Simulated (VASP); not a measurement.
The system is TiO.

```xyz
10
Lattice="4.6700 -2.0710 0.0000 4.6700 2.0710 0.0000 -1.7636 0.0000 5.5831" Properties=species:S:1:pos:R:3 pbc="T T T"
Ti   -0.8818    0.0000    2.7915
Ti    2.8490    0.0000    0.9156
Ti    4.7274    0.0000    4.6675
Ti    2.0000    0.0000    3.7217
Ti    5.5764    0.0000    1.8614
O     1.1191    0.0000    1.8089
O     6.4573    0.0000    3.7742
O     0.0967    0.0000    4.5726
O     7.4797    0.0000    1.0105
O     4.6700    0.0000    0.0000
```

The cell was built by a generator and needn't be a form met in nature.

- Program: VASP 6.6.1
- Task: relaxation of cell and atoms
- Functional: PBE
- Potentials or basis: VASP PAW PBE potentials, release 64 (Ti_sv, O)
- Cutoff: 600 eV
- k mesh: 8 × 8 × 8
- Occupations: methfessel-paxton, width 0.2 eV
- Spin: no spin polarisation

At the start: pressure 2.7 GPa; volume 10.80 Å³/atom.

**Question.** Where does the relaxation end?

**Answer.** Over 14 steps the energy falls by 51.1 meV/atom and the volume is 10.86 Å³/atom (+0.5 %); space group C2/m (No. 12, to 0.05 Å).

Step by step:
| step | energy change (eV) | largest force (eV/Å) | pressure (GPa) | volume (Å³) |
| --- | --- | --- | --- | --- |
| 1 | 0.0000 | 2.0711 | 2.67 | 107.99 |
| 2 | -0.3334 | 0.6612 | -4.36 | 110.82 |
| 3 | -0.3350 | 0.6146 | -3.99 | 110.62 |
| 4 | -0.4376 | 0.7729 | 2.64 | 107.08 |
| 5 | -0.4381 | 0.7592 | 2.16 | 107.31 |
| 6 | -0.4920 | 0.2497 | 0.48 | 108.05 |
| 7 | -0.4929 | 0.2876 | 0.27 | 108.16 |
| 8 | -0.5052 | 0.1251 | -0.34 | 108.53 |
| 9 | -0.5070 | 0.0779 | -0.64 | 108.73 |
| 10 | -0.5090 | 0.0595 | 0.75 | 108.11 |
| 11 | -0.5094 | 0.0536 | 0.33 | 108.29 |
| 12 | -0.5104 | 0.0374 | 0.02 | 108.50 |
| 13 | -0.5104 | 0.0365 | 0.00 | 108.51 |
| 14 | -0.5106 | 0.0160 | -0.04 | 108.56 |

Final structure:
```cif
data_structure
_symmetry_space_group_name_H-M 'P 1'
_symmetry_Int_Tables_number 1
_cell_length_a 5.1103
_cell_length_b 5.1103
_cell_length_c 5.8482
_cell_angle_alpha 105.796
_cell_angle_beta 105.796
_cell_angle_gamma 48.130
_cell_volume 108.56
loop_
_atom_site_label
_atom_site_type_symbol
_atom_site_fract_x
_atom_site_fract_y
_atom_site_fract_z
_atom_site_occupancy
Ti1 Ti 0.00000 0.00000 0.50000 1
Ti2 Ti 0.33779 0.33779 0.17334 1
Ti3 Ti 0.66221 0.66221 0.82666 1
Ti4 Ti 0.35113 0.35113 0.67495 1
Ti5 Ti 0.64887 0.64887 0.32505 1
O1 O 0.17133 0.17133 0.34409 1
O2 O 0.82867 0.82867 0.65591 1
O3 O 0.17242 0.17242 0.83147 1
O4 O 0.82758 0.82758 0.16853 1
O5 O 0.50000 0.50000 0.00000 1
```

Cost: the PBE cell relaxation behind this (10 atoms in its input) took 25 min of wall time on 8 MPI ranks of AMD EPYC 9R45 (Zen 5). Launch command: `mpirun -np 8 vasp_std > vasp.out`. The host was shared with other jobs, which can slow a run.
